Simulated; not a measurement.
The cell was built from the NiAs type and relaxed in the same program, and has space group P6_3/mmc; it needn't be a known or the stable phase.

Below is the log of a run of the program.

```
Ga: projections on atomic orbitals take those of the free atom 1s2 2s2 2p6 3s2 3p6 3d10 4s2 4p1, of charge +0.00 (hamiltonian.pseudopotentials.projection_atoms)
N: projections on atomic orbitals take those of the free atom 1s2 2s2 2p3, of charge +0.00 (hamiltonian.pseudopotentials.projection_atoms)
LAPW: plane waves up to 9.973 Å⁻¹, error target 5.0e-4 eV per atom; small_component_spin mean_spin; N in spheres of 0.945 Å, 7 of its electrons in bands, Dirac shells []; Ga in spheres of 1.180 Å, 21 of its electrons in bands, Dirac shells []
Engine: dft
Pseudopotentials: kind: all_electron
Pseudopotential: Ga, LAPW, valence charge 21, Koelling and Harmon's equation, gaussian nucleus
Pseudopotential: N, LAPW, valence charge 7, Koelling and Harmon's equation, gaussian nucleus
Functional definition: r2SCAN
  parameter k0 = 0.174
  parameter k1 = 0.065
  parameter a1 = 4.9479
  exchange = r2scan_x(k0 = k0, k1 = k1, a1 = a1)
  correlation = r2scan_c
Crystal: 4 atoms, lattice volume = 38.380 Å³
Basis set: ecut = 378.94569767504606 eV, 651 PW (Γ), exchange–correlation at level 3
Bands: 34, of which v1, the nominal top of the filled ones, is band 28 counted from 1 (27 counted from 0)
Symmetry: 24 space group operations
Space group: P63/mmc (ITA 194), of the structure as read, at distance tolerance 3.4e-5 Å
k-points: 76 of 1008
Non-local potential: Ga, projectors of the file, none
Non-local potential: N, projectors of the file, none
Initial density: superposition of atomic densities (chi_scale 0.1, normalization cell, long waves kept (reshape's long-wave potential 0.00 eV rms))
Initial wavefunctions: plane waves of lowest kinetic energy (no species holds an atomic orbital)
Functional: x = r2scan, c = r2scan; τ floored in thin density (d = 2e-4 eV/Å³)
iter 1 solved again at ethr=1.27e-2 eV; its pass at ethr=1.00e-1 eV (dr2=7.13e0 eV) is discarded
SCF iter   1: F=—  HF=-108802.236981 eV  |F-HF|=—  |Δ(HF+E_count)|=         —  Δρ=1.26e-1  dr2=7.12e0  dr2_τ=1.32e0  ethr=1.27e-2  ⟨swp⟩=2.0  Hψ=16689  notcnv=0
preconditioner: auto → Resta (q_TF=auto, 2.906 Å⁻¹)  ε∞=4.8  [insulator: Δε(μ)=2.976 eV  Ē_g=18.432 eV  σ=0.080 eV  W_gap=1.00  n_scr=22 (ndim 8)  ℏωp=36.0 eV  f_vac=0.000  D(μ)=0.00/eV (n_scr^D=0)  ε∞_Penn≈4.8]
iter 2 solved again at ethr=9.30e-4 eV; its pass at ethr=1.27e-2 eV (dr2=5.21e-1 eV) is discarded
SCF iter   2: F=—  HF=-108799.563327 eV  |F-HF|=—  |Δ(HF+E_count)|=    2.67e0  Δρ=3.48e-2  dr2=5.20e-1  dr2_τ=6.90e-1  ethr=9.30e-4  ⟨swp⟩=2.0  Hψ=13382  notcnv=0
SCF iter   3: F=—  HF=-108799.730058 eV  |F-HF|=—  |Δ(HF+E_count)|=         —  Δρ=2.71e-2  dr2=3.41e-1  dr2_τ=4.41e-2  ethr=9.29e-4  ⟨swp⟩=2.0  Hψ=7831  notcnv=0
the basis was enlarged: its passes take 3.6 MiB over the memory plan, 1 of 1 planned eigensolver slots
SCF iter   4: F=—  HF=-108799.817411 eV  |F-HF|=—  |Δ(HF+E_count)|=   8.74e-2  Δρ=4.37e-3  dr2=6.57e-3  dr2_τ=6.05e-1  ethr=6.09e-4  ⟨swp⟩=2.1  Hψ=7686  notcnv=0
SCF iter   5: F=—  HF=-108799.782959 eV  |F-HF|=—  |Δ(HF+E_count)|=   3.45e-2  Δρ=1.84e-3  dr2=4.50e-4  dr2_τ=6.28e-5  ethr=1.17e-5  ⟨swp⟩=3.0  Hψ=7789  notcnv=0
SCF iter   6: F=—  HF=-108799.783894 eV  |F-HF|=—  |Δ(HF+E_count)|=   9.35e-4  Δρ=3.54e-4  dr2=4.09e-5  dr2_τ=4.52e-5  ethr=8.03e-7  ⟨swp⟩=3.0  Hψ=7937  notcnv=0
SCF iter   7: F=—  HF=-108799.783891 eV  |F-HF|=—  |Δ(HF+E_count)|=   3.20e-6  Δρ=1.05e-4  dr2=4.75e-6  dr2_τ=1.85e-6  ethr=7.31e-8  ⟨swp⟩=2.0  Hψ=7378  notcnv=0
SCF iter   8: F=—  HF=-108799.783892 eV  |F-HF|=—  |Δ(HF+E_count)|=   7.85e-7  Δρ=1.94e-5  dr2=1.68e-7  dr2_τ=6.60e-7  ethr=8.49e-9  ⟨swp⟩=2.6  Hψ=7500  notcnv=0
SCF iter   9: F=-108799.783892 eV  HF=-108799.783892 eV  |F-HF|=5.65e-9  |Δ(HF+E_count)|=   2.36e-8  Δρ=4.03e-6  dr2=4.94e-9  dr2_τ=1.48e-9  ethr=3.00e-10  ⟨swp⟩=2.2  Hψ=7404  notcnv=0
SCF 1 converged in 9 iterations: F = -108799.783892 eV  dr2 = 4.94e-9
NSCF: frozen V_eff on 113 k-points
SCF converged after 9 iterations
Free energy (F): -108799.783892 eV
Harris-Foulkes:  -108799.783892 eV  (|F-HF|=5.65e-9)
Internal energy: -108799.783892 eV  (E = F + TS)
E sigma→0 (E₀):  -108799.783892 eV
Entropy (-TS):   -0.000000 eV (-0.000 meV/atom)
Fermi energy:    15.900599 eV
--- Per-component energies (eV) ---
  E_band       = -2838.725213
  E_kinetic    = 110867.209237
  E_xc         = -4522.156187
  E_electrostatic = -215144.836942  (all electrons and nuclei)
  E_smearing   = -0.000000  (= −TS)
  E_closure    = 0.000000  (closes the sum)
  Σ components = -108799.783892   (vs F -108799.783892, Δ=0.00e0)
  Basis errors (estimates in eV, not in F): energy 2.9e-4 per atom: plane waves 2.6e-4 (1.3e-4 summed), levels above the bands 5.5e-55, relativity 2.1e-8, radial functions 2.4e-5, core shells 1.9e-11; eigenvalues (radial functions only) 2.1e-6; not estimated: angular momenta, meshes, grids; target (lapw.basis_error) 5.0e-4; muffin-tin radii N 0.945 Å, Ga 1.180 Å
--- Forces (eV/Å), atoms counted from 1 ---
  atom   1  Ga     0.00000000    -0.00000000     0.00000000
  atom   2  Ga     0.00000000     0.00000000     0.00000000
  atom   3  N      0.00000000    -0.00000000     0.00000000
  atom   4  N     -0.00000000     0.00000000     0.00000000
  max |Σ_I F_I| component: 3.47e-18 eV/Å
--- Stress (GPa, compression-positive) ---
        0.129516      -0.000000       0.000000
       -0.000000       0.129516       0.000000
        0.000000       0.000000       0.128673
  P = ⅓ Tr σ = 0.1292 GPa (1.292 kbar)
--- Band table (eV; the first three rows and the last of 76) ---
  k-point 0: bands = ["-365.0816", "-365.0816", "-132.8246", "-132.8230", "-81.8802", "-81.8642", "-81.8642", "-81.8625", "-81.8625", "-81.8586", "-3.2498", "-0.4130", "-0.3000", "-0.0760", "-0.0760", "0.1101", "0.1101", "0.1470", "0.1470", "0.1802", "0.3855", "0.3855", "6.1966", "13.8986", "14.2787", "14.2787", "14.7162", "14.7162", "16.9949", "20.0361", "25.0360", "26.0592", "26.0592", "27.9080"]
  k-point 1: bands = ["-365.0816", "-365.0816", "-132.8245", "-132.8231", "-81.8791", "-81.8641", "-81.8641", "-81.8626", "-81.8626", "-81.8597", "-3.1544", "-0.6586", "-0.2735", "-0.0608", "-0.0608", "0.1187", "0.1187", "0.1396", "0.1396", "0.1796", "0.3673", "0.3673", "6.5581", "13.2106", "14.3060", "14.3060", "14.7002", "14.7002", "17.5637", "20.0744", "24.9259", "26.0786", "26.0786", "27.2925"]
  k-point 2: bands = ["-365.0816", "-365.0816", "-132.8243", "-132.8233", "-81.8761", "-81.8638", "-81.8638", "-81.8628", "-81.8628", "-81.8627", "-2.8739", "-1.2145", "-0.1988", "-0.0199", "-0.0199", "0.1177", "0.1177", "0.1292", "0.1450", "0.1450", "0.3179", "0.3179", "7.5105", "11.8355", "14.3795", "14.3795", "14.6522", "14.6522", "18.5719", "20.1207", "24.7230", "26.1645", "26.1784", "26.1784"]
  k-point 75: bands = ["-365.0816", "-365.0816", "-132.8238", "-132.8234", "-81.8714", "-81.8667", "-81.8657", "-81.8657", "-81.8653", "-81.8653", "-1.2498", "-1.2498", "-0.0187", "-0.0187", "0.0399", "0.1473", "0.1473", "0.2271", "0.2312", "0.2312", "2.2969", "2.2969", "7.6043", "8.2082", "9.0909", "9.0909", "13.9454", "13.9454", "20.0683", "21.3116", "21.3116", "21.5598", "26.0260", "26.7897"]
--- Löwdin populations: 4 sites ---
  site symbol       q [e]
     0     Ga     30.1145
     1     Ga     30.1145
     2      N      7.8345
     3      N      7.8345
  spilling = 0.001343 (of n_electrons = 76.000000)
```

The cell and starting positions:

```
CELL_PARAMETERS angstrom
2.96746 0.00000 0.00000
-1.48373 2.56989 0.00000
0.00000 0.00000 5.03274
ATOMIC_POSITIONS crystal
Ga 0.00000 0.00000 0.00000
Ga 0.00000 0.00000 0.50000
N 0.33333 0.66667 0.25000
N 0.66667 0.33333 0.75000
```

Parts of the input that the log doesn't repeat:

```yaml
  band_path:
    path:
      - [0.0, 0.0, 0.0]
      - [0.5, 0.0, 0.0]
      - [0.3333333333, 0.3333333333, 0.0]
      - [0.0, 0.0, 0.0]
      - [0.0, 0.0, 0.5]
      - [0.5, 0.0, 0.5]
      - [0.3333333333, 0.3333333333, 0.5]
      - [0.0, 0.0, 0.5]
      - [0.5, 0.0, 0.5]
    npoints: 14
output:
  forces: true
  stress: true
  eigenvalues: true
  populations: true
  dos: { projected: true, de: 0.2, e_range: [-14, 8] }
```

(1) Write the input that produced this log.

Answers

(1) 
```yaml
crystal:
  lattice:
    - [2.9674563568, 0.0, 0.0]
    - [-1.4837281784, 2.5698925896, 0.0]
    - [0.0, 0.0, 5.0327427812]
  atoms:
    - { symbol: Ga, position: [0.0, 0.0, 0.0] }
    - { symbol: Ga, position: [0.0, 0.0, 0.5] }
    - { symbol: "N", position: [0.3333333333, 0.6666666667, 0.25] }
    - { symbol: "N", position: [0.6666666667, 0.3333333333, 0.75] }
kpoints:
  mp_grid: { grid: [12, 12, 7] }
  band_path:
    path:
      - [0.0, 0.0, 0.0]
      - [0.5, 0.0, 0.0]
      - [0.3333333333, 0.3333333333, 0.0]
      - [0.0, 0.0, 0.0]
      - [0.0, 0.0, 0.5]
      - [0.5, 0.0, 0.5]
      - [0.3333333333, 0.3333333333, 0.5]
      - [0.0, 0.0, 0.5]
      - [0.5, 0.0, 0.5]
    npoints: 14
scf:
  occupations: { method: fermi_dirac, width: 0.08 }
hamiltonian:
  xc: r2scan
  pseudopotentials: { kind: all_electron, lapw: { basis_error: 0.0005 } }
output:
  forces: true
  stress: true
  eigenvalues: true
  populations: true
  dos: { projected: true, de: 0.2, e_range: [-14, 8] }
```
This is the input that was run; digits and keys that the log doesn't show could differ in an equivalent one.

The run behind this (4 atoms in its input) took 85 s of wall time on one thread of AMD EPYC 7R43 (Zen 3), with a peak memory of 0.75 GiB. Launch command: `dft run input.yaml --threads 1 --pin off --max-ram 3072MiB --backend cpu --events-out ev --progress --plain --runs-dir out`. The host was shared, and the program was a development build.
